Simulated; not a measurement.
The calculation used DFT PBE, scalar-relativistic, plane waves, PAW. Cutoff 420 eV, Γ-centred 24×24×12 mesh (2-atom cell), Gaussian smearing of 0.10 eV, no spin polarisation.

Energies over the elements count from the elements' standard structures at the same level, with no fitted energy shifts.

**Question.** Propose a candidate for a hexagonal metal made of Al and Zr, with a formation energy near −0.23 eV/atom and about 20 Å³ per atom, in a cell of 2 atoms.

**Answer.** ZrAl, space group P-6m2 (No. 187). Around Zr lie 6 Al at 3.03 Å and 6 Zr at 3.07 Å; Al has 6 Zr at 3.03 Å and 6 Al at 3.07 Å.

```
CELL_PARAMETERS angstrom
3.07021 0.00000 0.00000
-1.53510 2.65888 0.00000
0.00000 0.00000 4.91902
ATOMIC_POSITIONS crystal
Zr 0.33333 0.66667 0.00000
Al 0.66667 0.33333 0.50000
```

The volume per atom is 20.08 Å³ and the density is 4.89 g/cm³. The formation energy is −0.23 eV/atom and the gap on the 24×24×12 mesh of the 2-atom cell is 0 eV (a metal).

It was reached by relaxing an invented guess, and it needn't be the stable form of this composition. The answer needn't be unique; the calculation gave this one.

A structure relaxed within its symmetry needn't be a true minimum.

Wall time of the runs with 2 atoms in the input, where recorded: PBE single point (2 runs), 0.71 to 4.3 s each; PBE cell relaxation (2 runs), 3.8 to 54 s each. They ran on one thread of Intel Xeon 6975P-C (Granite Rapids). Each time covers all that its run computed. The hosts were shared, and the program was a development build.
